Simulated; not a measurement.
A trial cell of Al5BN6, before relaxation:

```cif
data_structure
_symmetry_space_group_name_H-M 'P 1'
_symmetry_Int_Tables_number 1
_cell_length_a 3.2640
_cell_length_b 4.6159
_cell_length_c 9.7919
_cell_angle_alpha 90.000
_cell_angle_beta 90.000
_cell_angle_gamma 90.000
_cell_volume 147.53
loop_
_atom_site_label
_atom_site_type_symbol
_atom_site_fract_x
_atom_site_fract_y
_atom_site_fract_z
_atom_site_occupancy
Al1 Al 0.00000 0.00000 0.83333 1
Al2 Al 0.50000 0.50000 0.00000 1
Al3 Al 0.00000 0.00000 0.16667 1
Al4 Al 0.50000 0.50000 0.33333 1
Al5 Al 0.50000 0.50000 0.66667 1
B1 B 0.00000 0.00000 0.50000 1
N1 N 0.00000 0.50000 0.16667 1
N2 N 0.50000 0.00000 0.33333 1
N3 N 0.00000 0.50000 0.50000 1
N4 N 0.50000 0.00000 0.66667 1
N5 N 0.00000 0.50000 0.83333 1
N6 N 0.50000 0.00000 0.00000 1
```

Computed with DFT PBE, scalar-relativistic, plane waves, PAW. Cutoff 420 eV, Gaussian smearing, Γ-centred meshes. Cell and atoms relax first on a coarse mesh and then on a converged one. In between, the cell is made exact in the group found at 0.06 Å. The steps can't lower the symmetry of their start. No spin polarisation in the relaxation; trial moments died out in a coarse test.

A guess keeps its type if space group and coordination stay and the shape of the cell changes little (axis ratios within about 15 %, angles within 6°); the volume may change.

Task: Does this structure survive the relaxation?

Result: It keeps its type. The symmetry stays Pmmm (No. 47). The volume per atom shrinks by 35.1 %, from 12.3 to 8.0 Å³. The shortest distance goes from 2.31 Å (Al–N and B–N) to 1.89 Å (B–N). Counting neighbours within 15 % of an atom's shortest distance, the start has Al 6, B 6, N 6 and the end Al 6, B 6, N 6.

The last run used a 10×8×4 mesh (in the run's order of axes) for its 12-atom cell and Gaussian smearing of 0.02 eV. A structure relaxed within its symmetry needn't be a true minimum. Another cell of Al5BN6 relaxed alike, in P-6m2, lies 104 meV/atom lower, so this cell isn't the stable form at this level.

Wall-clock times with 12 atoms in the input, where recorded: PBE single point (2 runs), 8.6 to 37 s each; PBE cell relaxation (3 runs), 86 s to 2 min each. They ran on one thread of Intel Xeon Platinum 8259CL (Skylake/Cascade Lake). Launch command: `dft run input.yaml --threads 1 --pin off --max-ram 2560MiB --backend cpu --events-out ev --progress --plain --runs-dir out`. Each time covers all that its run computed. The hosts were shared, and the program was a development build.
